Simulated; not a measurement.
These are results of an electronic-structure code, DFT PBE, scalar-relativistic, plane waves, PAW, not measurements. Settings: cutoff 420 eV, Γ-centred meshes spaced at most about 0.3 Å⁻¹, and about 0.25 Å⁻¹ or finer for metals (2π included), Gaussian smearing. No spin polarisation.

Each guess is relaxed in cell and atoms at zero pressure, on a coarse mesh first where it starts far from rest and then on a converged one. The steps can't lower the symmetry of the start, but it can rise. Energies are static (0 K, no zero-point motion).

Two unrelaxed guesses for Sn3C2:

Guess 1.

```
CELL_PARAMETERS angstrom
4.81231 0.00000 0.00000
0.00000 4.81231 0.00000
0.00000 0.00000 4.81231
ATOMIC_POSITIONS crystal
Sn 0.00000 0.50000 0.50000
Sn 0.50000 0.00000 0.50000
Sn 0.50000 0.50000 0.00000
C 0.50000 0.50000 0.50000
C 0.00000 0.00000 0.00000
```

Guess 2.

```
CELL_PARAMETERS angstrom
3.93506 0.00000 0.00000
0.00000 3.93506 0.00000
0.00000 0.00000 8.58246
ATOMIC_POSITIONS crystal
Sn 0.00000 0.00000 0.50000
Sn 0.00000 0.50000 0.40138
Sn 0.50000 0.00000 0.59862
C 0.00000 0.50000 0.85741
C 0.50000 0.00000 0.14259
```

Question: Where do they end, and which end is lower?

Answer: Guess 2 ends lower, by 0.65 eV/atom. Guess 1: Pm-3m at 22.3 Å³/atom → Pm-3m at 20.3 Å³/atom; Guess 2: P-4m2 at 26.6 Å³/atom → P-4m2 at 17.8 Å³/atom. Counting C atoms around Sn (those within 1.25 times the shortest such distance or 1.15 times the sum of covalent radii, 1.27 where that leaves under three; the shortest distance is added where it exceeds 1.18 times the sum of covalent radii; a slash parts the counts of unlike sites), the end of guess 1 has Sn 2 and the end of guess 2 has Sn 4 from 3.3 Å/5. End of guess 1. Conventional cell: a = 4.663 Å. Sn is surrounded by 2 C at 2.33 Å, 4 C at 3.30 Å and 8 Sn at 3.30 Å; around C on its first site lie 6 Sn at 2.33 Å; C on its second site is surrounded by 12 Sn at 3.30 Å (long against covalent radii, as for large ions). End of guess 2. Conventional cell: a = 3.334 Å, c = 8.004 Å. Sn on a site of symmetry -4m2 has 4 C at 3.26 Å and 8 Sn at 3.26–3.33 Å; Sn on a site of symmetry 2mm is surrounded by 5 C at 2.36–2.41 Å and 10 Sn at 3.26–3.37 Å; C has 5 Sn at 2.36–2.41 Å and 2 Sn at 3.26 Å.

Ends held by symmetry can be saddle points. Neither end is the lowest form computed: that has space group P6/mmm (No. 191) and lies 0.46 eV/atom below the better end. Even the lowest of the cells shown lies +1.22 eV/atom against the elements. C stands nearly free of neighbours here, and without spin polarisation the energy of such atoms comes out too high. Some types were kept out of the candidates beforehand, so the set may lack a known form.
